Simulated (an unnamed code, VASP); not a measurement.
# Si12H6C in two plane-wave programs

Aim: how closely do two programs agree when they are given the same cell, functional and k mesh? Of the first pair: The cell is taken from a series of runs on this material, whose earlier steps may have relaxed, scaled, displaced or heated it; both programs get it as it stands.

Calculated with the unnamed code; plane waves, with VASP 6.6.1 beside it; PBE.

### 1. Set-up

The cell holds 38 atoms: 12 H, 2 C and 24 Si. Cell: a = 7.679 Å, b = 7.679 Å, c = 24.694 Å, α = 90.0°, β = 90.0°, γ = 60.0°. It derives from Si. As first built, before any earlier steps moved the atoms or strained the cell (in the runner's words): kind terminated face; group CH3; share_of_top_atoms 0.5; rest H; oxygen_in_back_bonds 0; lower_face H. Vacuum lies along c.

### 2. The unnamed code: single point, PBE, pair 1

The unnamed code runs on its default PAW (the set named soft_2) files.

With cell and atoms fixed, the geometry can't cause a difference; cores, projectors, grids and the points listed under the comparison can.

Contents of input.yaml:

```yaml
crystal:
  lattice:
    - [7.6791796437, 0.0, 0.0]
    - [3.8395898218, 6.6503646517, 0.0]
    - [0.0, 0.0, 24.6937769138]
  atoms:
    - { symbol: H, position: [0.1004860256, 0.0503794893, 0.7240821805] }
    - { symbol: H, position: [0.8479691552, 0.1030255897, 0.7238830042] }
    - { symbol: H, position: [0.0490232119, 0.848859163, 0.7241721838] }
    - { symbol: H, position: [0.6004860256, 0.0503794893, 0.7240821805] }
    - { symbol: H, position: [0.3479691552, 0.1030255897, 0.7238830042] }
    - { symbol: H, position: [0.5490232119, 0.848859163, 0.7241721838] }
    - { symbol: C, position: [-0.0006429356, 0.0002201462, 0.7083260425] }
    - { symbol: C, position: [0.4993570644, 0.0002201462, 0.7083260425] }
    - { symbol: H, position: [0.0005364141, 0.4995850758, 0.6895238791] }
    - { symbol: H, position: [0.5005364141, 0.4995850758, 0.6895238791] }
    - { symbol: Si, position: [-6.22033e-05, -0.0006688115, 0.6311375986] }
    - { symbol: Si, position: [0.4999377967, -0.0006688115, 0.6311375986] }
    - { symbol: Si, position: [0.0001723852, 0.5005673818, 0.6284030267] }
    - { symbol: Si, position: [0.5001723852, 0.5005673818, 0.6284030267] }
    - { symbol: Si, position: [0.8349123102, 0.3311156752, 0.597911499] }
    - { symbol: Si, position: [0.3349123102, 0.3311156752, 0.597911499] }
    - { symbol: Si, position: [0.8318032259, 0.8355190592, 0.5979673421] }
    - { symbol: Si, position: [0.3318032259, 0.8355190592, 0.5979673421] }
    - { symbol: Si, position: [0.8336177997, 0.3329647539, 0.5022648684] }
    - { symbol: Si, position: [0.3336177997, 0.3329647539, 0.5022648684] }
    - { symbol: Si, position: [0.8331093938, 0.8335599398, 0.5023289515] }
    - { symbol: Si, position: [0.3331093938, 0.8335599398, 0.5023289515] }
    - { symbol: Si, position: [0.1667809278, 0.1665775427, 0.4698741197] }
    - { symbol: Si, position: [0.6667809278, 0.1665775427, 0.4698741197] }
    - { symbol: Si, position: [0.1666083515, 0.666625336, 0.4700067457] }
    - { symbol: Si, position: [0.6666083515, 0.666625336, 0.4700067457] }
    - { symbol: Si, position: [0.166666667, 0.166666667, 0.374335324] }
    - { symbol: Si, position: [0.666666667, 0.166666667, 0.374335324] }
    - { symbol: Si, position: [0.166666667, 0.666666667, 0.374335324] }
    - { symbol: Si, position: [0.666666667, 0.666666667, 0.374335324] }
    - { symbol: Si, position: [0.0, 0.0, 0.342596438] }
    - { symbol: Si, position: [0.5, 0.0, 0.342596438] }
    - { symbol: Si, position: [0.0, 0.5, 0.342596438] }
    - { symbol: Si, position: [0.5, 0.5, 0.342596438] }
    - { symbol: H, position: [0.0, 0.0, 0.28347223] }
    - { symbol: H, position: [0.5, 0.0, 0.28347223] }
    - { symbol: H, position: [0.0, 0.5, 0.28347223] }
    - { symbol: H, position: [0.5, 0.5, 0.28347223] }
kpoints:
  mp_grid: { grid: [3, 3, 1] }
scf:
  occupations: { method: fermi_dirac, width: 0.02 }
  n_extra_bands: 37
hamiltonian:
  xc: pbe
  pseudopotentials: { kind: paw }
output:
  forces: true
  write_potential: true
  volumetric_format: []
  dos:
    projected:
      site_lists:
        adsorbate: [6, 0, 1, 2, 7, 3, 4, 5, 8, 9]
        layer_1: [10, 11, 12, 13]
        layer_2: [14, 15, 16, 17]
        layer_3: [18, 19, 20, 21]
        middle: [22, 23, 24, 25]
        other_layers: [26, 27, 28, 29, 30, 31, 32, 33, 34, 35, 36, 37]
    de: 0.05
    e_range: [-30, 12]
    method: { smearing: { sigma: 0.12, scheme: gaussian } }
  eigenstates:
    kpoints:
      - [0.33333333, -0.33333333, 0.0]
      - [0.25, -0.375, 0.0]
      - [0.16666667, -0.41666667, 0.0]
      - [0.08333333, -0.45833333, 0.0]
      - [0.0, 0.5, 0.0]
      - [-0.08333333, 0.45833333, 0.0]
      - [-0.16666667, 0.41666667, 0.0]
      - [-0.25, 0.375, 0.0]
      - [-0.33333333, 0.33333333, 0.0]
      - [-0.41666667, 0.29166667, 0.0]
      - [0.5, 0.25, 0.0]
      - [0.41666667, 0.20833333, 0.0]
      - [0.33333333, 0.16666667, 0.0]
      - [0.25, 0.125, 0.0]
      - [0.16666667, 0.08333333, 0.0]
      - [0.08333333, 0.04166667, 0.0]
      - [0.0, 0.0, 0.0]
      - [0.07142857, 0.0, 0.0]
      - [0.14285714, 0.0, 0.0]
      - [0.21428571, 0.0, 0.0]
      - [0.28571429, 0.0, 0.0]
      - [0.35714286, 0.0, 0.0]
      - [0.42857143, 0.0, 0.0]
      - [0.5, 0.0, 0.0]
      - [-0.42857143, 0.0, 0.0]
      - [-0.35714286, 0.0, 0.0]
      - [-0.28571429, 0.0, 0.0]
      - [-0.21428571, 0.0, 0.0]
      - [-0.14285714, 0.0, 0.0]
      - [-0.07142857, 0.0, 0.0]
      - [0.04166667, 0.08333333, 0.0]
      - [0.08333333, 0.16666667, 0.0]
      - [0.125, 0.25, 0.0]
      - [0.16666667, 0.33333333, 0.0]
      - [0.20833333, 0.41666667, 0.0]
      - [0.25, 0.5, 0.0]
      - [0.29166667, -0.41666667, 0.0]
    e_range: [-8.0, 6.0]
    unfold:
      supercell_matrix: [[2, 0, 0], [0, 2, 0], [0, 0, 1]]
      layers:
        axis: 3
        edges: [0.121488, 0.387685, 0.392833, 0.613083, 0.613183, 0.886153]
efield:
  axis: 3
  dipole_correction: true
```

Started as:

```console
> dft run input.yaml --threads 4 --pin off --max-ram 11264MiB --backend cpu --events-out ev --progress --plain --runs-dir out
```

Numbers of over 12 decimals in the logs are rounded to 6 here.

The program printed:

```text
scf.n_extra_bands = 37 over 58 filled bands (N_el = 116.0): the run solves 95 bands
Engine: dft, aarch64-unknown-linux-gnu
Pseudopotentials: kind: paw
Pseudopotential: H, paw, valence charge 1, recommended cutoff 420 eV (normal), H.paw
Pseudopotential: C, paw, valence charge 4, recommended cutoff 420 eV (normal), C.paw
Pseudopotential: Si, paw, valence charge 4, recommended cutoff 420 eV (normal), Si.paw
Functional definition: PBE
  parameter kappa = 0.804
  parameter beta = 0.066725
  exchange = pbe_x(kappa = kappa, mu = beta*pi^2/3)
  correlation = pbe_c(beta = beta)
Crystal: 38 atoms, lattice volume = 1261.095 Å³
Basis set: ecut = 420 eV, 24641 PW (Γ), exchange–correlation on 108×108×360 points (8 copies of the dense FFT grid, shifted against one another)
Bands: 95, of which v1, the nominal top of the filled ones, is band 58 counted from 1 (57 counted from 0)
Symmetry: 2 space group operations
Space group: P1 (ITA 1), of the structure as read, at distance tolerance 1.1e-4 Å
k-points: 5 of 9 (time reversal used)
Non-local potential: H, projectors of the file, l = 0: 2, l = 1: 1
Non-local potential: C, projectors of the file, l = 0: 2, l = 1: 2, l = 2: 1
Non-local potential: Si, projectors of the file, l = 0: 2, l = 1: 2, l = 2: 2
PAW form: soft (Blöchl's): semilocal exchange-correlation on the pseudo side does not see the compensation charge
PAW one-centre angular grid: H, 110 points (default); XC on 64 Gauss nodes
PAW one-centre angular grid: C, 110 points (default); XC on 64 Gauss nodes
PAW one-centre angular grid: Si, 110 points (default); XC on 64 Gauss nodes
Initial density: superposition of atomic densities (neutral atoms: chi_scale 0, normalization atom), corrected by the library's trained network
Initial wavefunctions: pseudopotential atomic-orbital guess
Functional: x = pbe(κ = 0.804, μ = 0.219515), c = pbe(β = 0.066725)
SCF iter   1: F=—  HF=-15952.704969 eV  |F-HF|=—  |Δ(HF+E_count)|=         —  Δρ=2.31e-3  dr2=7.03e-1  ethr=1.77e-3  p=0.132 e·Å  D=1.89e-2 V/Å  ΔV_dip=-0.47 eV  dr2_dipole=8.38e-4  V_vac-E_F(+/−)=3.26/3.72 eV  ⟨swp⟩=8.0  Hψ=2763  notcnv=0  defer=57
efield: sawtooth ramp at fractional position 0.9538 (placed from the atoms, in the widest stretch of the axis that holds none; the zero of the levels goes with the place), width 0.1000; the density the first Hamiltonian is built on has a dipole p = 0.132 e·Å; the dipole correction subtracts the counter field D = 1.89e-2 V/Å, which shifts the + side's vacuum level by -0.47 eV against the − side's; the planar-averaged density in the ramp window peaks in size at 8.1e-5 e/Å³
preconditioner: auto → Resta (q_TF=auto, 1.833 Å⁻¹)  ε∞=2.6  [insulator: Δε(μ)=1.111 eV  Ē_g=8.797 eV  σ=0.020 eV  W_gap=1.00  n_scr=134 (ndim 8)  ℏωp=11.3 eV  f_vac=0.491  D(μ)=0.00/eV (n_scr^D=0)  ε∞_Penn≈2.6  vacuum switching on, ρ_ref=5.6e-3 e/Å³]
SCF iter   2: F=—  HF=-15952.606937 eV  |F-HF|=—  |Δ(HF+E_count)|=   9.80e-2  Δρ=1.18e-3  dr2=7.31e-2  ethr=6.06e-4  p=0.114 e·Å  D=1.63e-2 V/Å  ΔV_dip=-0.40 eV  dr2_dipole=5.52e-4  V_vac-E_F(+/−)=3.74/4.14 eV  ⟨swp⟩=3.2  Hψ=641  notcnv=0  defer=151
SCF iter   3: F=—  HF=-15952.598355 eV  |F-HF|=—  |Δ(HF+E_count)|=   8.58e-3  Δρ=4.48e-4  dr2=4.41e-3  ethr=6.31e-5  p=0.127 e·Å  D=1.82e-2 V/Å  ΔV_dip=-0.45 eV  dr2_dipole=2.42e-5  V_vac-E_F(+/−)=3.63/4.08 eV  ⟨swp⟩=3.0  Hψ=512  notcnv=0  defer=151
SCF iter   4: F=—  HF=-15952.600929 eV  |F-HF|=—  |Δ(HF+E_count)|=   2.57e-3  Δρ=2.69e-4  dr2=4.11e-3  ethr=3.80e-6  p=0.118 e·Å  D=1.70e-2 V/Å  ΔV_dip=-0.42 eV  dr2_dipole=1.78e-3  V_vac-E_F(+/−)=3.66/4.08 eV  ⟨swp⟩=2.0  Hψ=648  notcnv=0  defer=151
SCF iter   5: F=—  HF=-15952.600417 eV  |F-HF|=—  |Δ(HF+E_count)|=   5.12e-4  Δρ=9.02e-5  dr2=2.75e-4  ethr=3.54e-6  p=0.139 e·Å  D=2.00e-2 V/Å  ΔV_dip=-0.49 eV  dr2_dipole=7.59e-5  V_vac-E_F(+/−)=3.63/4.12 eV  ⟨swp⟩=1.8  Hψ=516  notcnv=0  defer=151
SCF iter   6: F=—  HF=-15952.600384 eV  |F-HF|=—  |Δ(HF+E_count)|=   3.31e-5  Δρ=2.83e-5  dr2=2.05e-5  ethr=2.37e-7  p=0.136 e·Å  D=1.95e-2 V/Å  ΔV_dip=-0.48 eV  dr2_dipole=6.25e-6  V_vac-E_F(+/−)=3.64/4.12 eV  ⟨swp⟩=2.0  Hψ=669  notcnv=0  defer=151
SCF iter   7: F=—  HF=-15952.600346 eV  |F-HF|=—  |Δ(HF+E_count)|=   3.81e-5  Δρ=1.11e-5  dr2=1.93e-6  ethr=1.76e-8  p=0.137 e·Å  D=1.97e-2 V/Å  ΔV_dip=-0.49 eV  dr2_dipole=5.54e-8  V_vac-E_F(+/−)=3.64/4.12 eV  ⟨swp⟩=2.0  Hψ=614  notcnv=0  defer=151
SCF iter   8: F=—  HF=-15952.600349 eV  |F-HF|=—  |Δ(HF+E_count)|=   2.74e-6  Δρ=3.48e-6  dr2=2.51e-7  ethr=1.66e-9  p=0.138 e·Å  D=1.97e-2 V/Å  ΔV_dip=-0.49 eV  dr2_dipole=4.27e-9  V_vac-E_F(+/−)=3.63/4.12 eV  ⟨swp⟩=2.0  Hψ=599  notcnv=0  defer=151
SCF iter   9: F=-15952.600349 eV  HF=-15952.600349 eV  |F-HF|=1.38e-8  |Δ(HF+E_count)|=   1.71e-7  Δρ=1.30e-6  dr2=3.21e-8  ethr=8.62e-11  p=0.138 e·Å  D=1.97e-2 V/Å  ΔV_dip=-0.49 eV  dr2_dipole=1.34e-9  V_vac-E_F(+/−)=3.63/4.12 eV  ⟨swp⟩=21.2  Hψ=4754  notcnv=0
[...]
SCF converged after 9 iterations
Free energy (F): -15952.600349 eV
Harris-Foulkes:  -15952.600349 eV  (|F-HF|=1.38e-8)
Internal energy: -15952.600349 eV  (E = F + TS)
E sigma→0 (E₀):  -15952.600349 eV
Fermi energy:    0.464076 eV
Dipole field:    D = 0.019762 V/Å  (p = 0.137723 e·Å, saw-weighted, corrected)
Work function:   Φ+ = 3.6336 eV   Φ− = 4.1216 eV
Levels:          The Fermi level and band energies are counted from a zero that moves with the ramp; work functions are not
--- Per-component energies (eV) ---
  E_band       = -616.949938
  E_kinetic    = 1315.638736
  E_local      = -30294.542265  (includes V_loc(G=0)·N_el)
  E_nonlocal   = 697.515900
  E_hartree    = 14562.668058
  E_xc         = -1527.308392
  E_vxc        = -1377.921193  (∫ρ·V_xc dr)
  E_paw        = -12513.586120  (= ΣΔE_a)
  E_vpaw       = -82.593377  (= ΣTr[D̂ρ^β])
  E_aug_tail   = -0.015588  (compensation charges beyond the density's cutoff)
  E_efield     = 0.001361  (sawtooth field / dipole correction)
  E_vefield    = -0.363516  (∫n·V_field dr)
  E_ewald      = 11807.027961
  E_smearing   = -0.000000  (= −TS)
  E_closure    = 0.000000  (closes the sum)
  Σ components = -15952.600349   (vs F -15952.600349, Δ=0.00e0)
--- Forces (eV/Å), atoms counted from 1 ---
  atom   1  H      0.00113547     0.00004061    -0.00025072
  atom   2  H     -0.00245458    -0.00234859     0.00052978
  atom   3  H     -0.00039133     0.00212411     0.00179415
  atom   4  H      0.00113547     0.00004061    -0.00025072
  atom   5  H     -0.00245458    -0.00234859     0.00052978
  atom   6  H     -0.00039133     0.00212411     0.00179415
  atom   7  C      0.00033676    -0.00036117    -0.00254086
  atom   8  C      0.00033676    -0.00036117    -0.00254086
  atom   9  H     -0.00002384    -0.00042775     0.00024045
  atom  10  H     -0.00002384    -0.00042775     0.00024045
  atom  11  Si     0.00135298     0.00226660     0.00139010
  atom  12  Si     0.00135298     0.00226660     0.00139010
  atom  13  Si    -0.00027932    -0.00092160    -0.00063289
  atom  14  Si    -0.00027932    -0.00092160    -0.00063289
  atom  15  Si     0.00003181     0.00164282    -0.00099843
  atom  16  Si     0.00003181     0.00164282    -0.00099843
  atom  17  Si     0.00023808    -0.00158048     0.00178869
  atom  18  Si     0.00023808    -0.00158048     0.00178869
  atom  19  Si     0.00021129     0.00004641     0.00010469
  atom  20  Si     0.00021129     0.00004641     0.00010469
  atom  21  Si     0.00006556     0.00003750    -0.00041914
  atom  22  Si     0.00006556     0.00003750    -0.00041914
  atom  23  Si     0.00003275     0.00049276     0.00041981
  atom  24  Si     0.00003275     0.00049276     0.00041981
[...]
atom  31  Si    -0.00052532     0.00011885     0.85003571
  atom  32  Si    -0.00052532     0.00011885     0.85003571
  atom  33  Si     0.00056653    -0.00003136     0.85046140
  atom  34  Si     0.00056653    -0.00003136     0.85046140
  atom  35  H      0.00036864    -0.00042304    -0.77678485
  atom  36  H      0.00036864    -0.00042304    -0.77678485
  atom  37  H     -0.00041721     0.00046143    -0.77676951
  atom  38  H     -0.00041721     0.00046143    -0.77676951
  max |Σ_I F_I| component: 1.61e-4 eV/Å
--- Band table (eV; the first three rows and the last of 5) ---
  k-point 0: bands = [... 54 lower, -0.5281, -0.5171, -0.0922, -0.0831, 1.0135, 1.0263, 1.0374, 1.5883, ... 33 higher]
  k-point 1: bands = [... 54 lower, -1.3516, -1.1224, -1.0055, -0.4808, 1.1704, 1.7826, 1.8921, 1.9345, ... 33 higher]
  k-point 2: bands = [... 54 lower, -1.3339, -1.1229, -1.0219, -0.4886, 1.1757, 1.7853, 1.8961, 1.9236, ... 33 higher]
  k-point 4: bands = [... 54 lower, -1.9442, -1.2949, -1.2688, -1.2525, 2.2582, 2.4342, 2.4472, 2.5122, ... 33 higher]
```

Wall time 8.4 min (4 threads of Arm Neoverse N1, shared host); peak memory 4.9 GiB.

### 3. VASP: single point, PBE, pair 1

The same cell, functional, mesh and smearing now go to VASP, with its own data sets.

Lines of VASP's logs that name or quote its potential files are left out.

Contents of INCAR:

```
SYSTEM = Si12H6C
PREC = Accurate
ENCUT = 520
EDIFF = 1E-06
NELM = 120
ISMEAR = -1
SIGMA = 0.02
LREAL = Auto
ALGO = Normal
GGA = PE
NBANDS = 84
LORBIT = 11
LWAVE = .FALSE.
LCHARG = .FALSE.
ISIF = 2
LDIPOL = .TRUE.
IDIPOL = 3
DIPOL = 0.5 0.5 0.53
LVHAR = .TRUE.
LASPH = .TRUE.
GGA_COMPAT = .FALSE.
EFERMI = MIDGAP
NELMDL = -8
KPAR = 4
```

Contents of POSCAR:

```
Si12H6C
1.0
    7.6791796437      0.0000000000      0.0000000000
    3.8395898218      6.6503646517      0.0000000000
    0.0000000000      0.0000000000     24.6937769138
H C Si
12 2 24
Direct
    0.1004860256      0.0503794893      0.7240821805
    0.8479691552      0.1030255897      0.7238830042
    0.0490232119      0.8488591630      0.7241721838
    0.6004860256      0.0503794893      0.7240821805
    0.3479691552      0.1030255897      0.7238830042
    0.5490232119      0.8488591630      0.7241721838
    0.0005364141      0.4995850758      0.6895238791
    0.5005364141      0.4995850758      0.6895238791
    0.0000000000      0.0000000000      0.2834722300
    0.5000000000      0.0000000000      0.2834722300
    0.0000000000      0.5000000000      0.2834722300
    0.5000000000      0.5000000000      0.2834722300
    0.9993570644      0.0002201462      0.7083260425
    0.4993570644      0.0002201462      0.7083260425
    0.9999377967      0.9993311885      0.6311375986
    0.4999377967      0.9993311885      0.6311375986
    0.0001723852      0.5005673818      0.6284030267
    0.5001723852      0.5005673818      0.6284030267
    0.8349123102      0.3311156752      0.5979114990
    0.3349123102      0.3311156752      0.5979114990
    0.8318032259      0.8355190592      0.5979673421
    0.3318032259      0.8355190592      0.5979673421
    0.8336177997      0.3329647539      0.5022648684
    0.3336177997      0.3329647539      0.5022648684
    0.8331093938      0.8335599398      0.5023289515
    0.3331093938      0.8335599398      0.5023289515
    0.1667809278      0.1665775427      0.4698741197
    0.6667809278      0.1665775427      0.4698741197
    0.1666083515      0.6666253360      0.4700067457
    0.6666083515      0.6666253360      0.4700067457
    0.1666666670      0.1666666670      0.3743353240
    0.6666666670      0.1666666670      0.3743353240
    0.1666666670      0.6666666670      0.3743353240
    0.6666666670      0.6666666670      0.3743353240
    0.0000000000      0.0000000000      0.3425964380
    0.5000000000      0.0000000000      0.3425964380
    0.0000000000      0.5000000000      0.3425964380
    0.5000000000      0.5000000000      0.3425964380
```

Contents of KPOINTS:

```
Automatic mesh
0
Gamma
3 3 1
0 0 0
```

The projector-augmented-wave data sets are H, C and Si (PBE family, release 64).

Started as:

```console
> mpirun -np 4 vasp_std
```

The program printed:

```text
[banner, memory and clock lines left out]
running    4 mpi-ranks, on    1 nodes
[...]
LDA part: xc-table for (Slater+PW92), standard interpolation
 POSCAR, INCAR and KPOINTS ok, starting setup
[...]
entering main loop
       N       E                     dE             d eps       ncg     rms          rms(c)
DAV:   1     0.536175595220E+03    0.53618E+03   -0.39160E+04   840   0.104E+03
DAV:   2    -0.129421528091E+03   -0.66560E+03   -0.64077E+03  1128   0.190E+02
DAV:   3    -0.197324908984E+03   -0.67903E+02   -0.67118E+02  1080   0.604E+01
DAV:   4    -0.200026859263E+03   -0.27020E+01   -0.26943E+01  1256   0.139E+01
[...]
DAV:  25    -0.190098935006E+03   -0.27639E-04   -0.18632E-06   920   0.353E-03    0.843E-04
DAV:  26    -0.190098938947E+03   -0.39401E-05   -0.57832E-07   800   0.174E-03    0.971E-04
DAV:  27    -0.190098939771E+03   -0.82480E-06   -0.11112E-07   752   0.924E-04
   1 F= -.19009894E+03 E0= -.19009894E+03  d E =-.523704E-12
```

From OUTCAR (step 3):

```text
  Total        6.1079638      5.3228393      3.8743908      0.0425970      0.0017823     -0.0054447
  in kB        7.7599555      6.7624821      4.9222787      0.0541181      0.0022644     -0.0069173
  external PRESSURE =       6.4815721 kB  Pullay stress =       0.0000000 kB

 POSITION                                       TOTAL-FORCE (eV/Angst)
 -----------------------------------------------------------------------------------
      0.96509      0.33504     17.88032         0.021907      0.007308      0.007407
      6.90728      0.68516     17.87541        -0.019581      0.012339      0.008298
      3.63573      5.64522     17.88255        -0.004852     -0.019257      0.009496
      4.80468      0.33504     17.88032         0.021907      0.007308      0.007407
      3.06769      0.68516     17.87541        -0.019581      0.012339      0.008298
      7.47532      5.64522     17.88255        -0.004852     -0.019257      0.009496
      1.92232      3.32242     17.02695        -0.000576     -0.000173     -0.010020
      5.76191      3.32242     17.02695        -0.000576     -0.000173     -0.010020
      0.00000      0.00000      7.00000        -0.000071     -0.000395     -0.762968
      3.83959      0.00000      7.00000        -0.000071     -0.000395     -0.762968
      1.91979      3.32518      7.00000        -0.000861      0.000520     -0.762953
      5.75938      3.32518      7.00000        -0.000861      0.000520     -0.762953
      7.67509      0.00146     17.49125         0.008644     -0.001151     -0.022685
      3.83550      0.00146     17.49125         0.008644     -0.001151     -0.022685
[...]
-----------------------------------------------------------------------------------
    total drift:                                0.016783     -0.001690     -0.022165

  FREE ENERGIE OF THE ION-ELECTRON SYSTEM (eV)
  ---------------------------------------------------
  free  energy   TOTEN  =      -190.0989397713 eV

  energy  without entropy=     -190.0989397713  energy(sigma->0) =     -190.09893977

[... 3 further parts left out ...]
[key lines of the parts left out:]
E-fermi :   0.2666
```

### 4. Differences

Known differences besides the potentials themselves: the cutoff is 420 eV in the unnamed code and 520 eV in VASP (PREC = Accurate, projectors in real space). Total energies have different zeros and are not compared.

Compared:

| quantity | unnamed code | VASP | difference |
| --- | --- | --- | --- |
| gap on the k mesh (eV) | 1.097 | 1.099 | -0.002 |

Forces on 10 of the 38 atoms, those with the largest forces and the largest differences (eV/Å; atoms numbered as in POSCAR):

| atom | unnamed code x, y, z | VASP x, y, z |
| --- | --- | --- |
| H2 | -0.002, -0.002, 0.001 | -0.020, 0.012, 0.008 |
| H4 | 0.001, 0.000, 0.000 | 0.022, 0.007, 0.007 |
| H5 | -0.002, -0.002, 0.001 | -0.020, 0.012, 0.008 |
| H9 | 0.000, 0.000, -0.777 | 0.000, 0.000, -0.763 |
| H10 | 0.000, 0.000, -0.777 | 0.000, 0.000, -0.763 |
| H12 | 0.000, 0.000, -0.777 | -0.001, 0.001, -0.763 |
| Si35 | -0.001, 0.000, 0.850 | -0.001, 0.000, 0.836 |
| Si36 | -0.001, 0.000, 0.850 | -0.001, 0.000, 0.836 |
| Si37 | 0.001, 0.000, 0.850 | 0.000, 0.000, 0.837 |
| Si38 | 0.001, 0.000, 0.850 | 0.000, 0.000, 0.837 |

The forces differ by 7.4 meV/Å r.m.s., which is 3.5 % of the r.m.s. force of 0.213 eV/Å (both taken over all components). A gap on the mesh is an upper bound, since the band edges may lie between its points. Where the cell holds vacuum, a pressure given here is an average over it and none of the material.

(Continued in part 2 of 2.)

[Lines on the potential files, build, host, timing and source positions are cut from VASP's logs without a mark.]

[Logs are printed without paths, hosts, clocks, repeated set-up lines and the standing remarks that a program may print on its own settings, such as how far it seeks lower states.]

[Hosts, paths, dates, database ids (printed as entryN), source tags and the programs' standing remarks are cut or masked in the printed files.]

[VASP runs that did not converge can be left out without a line of their own.]
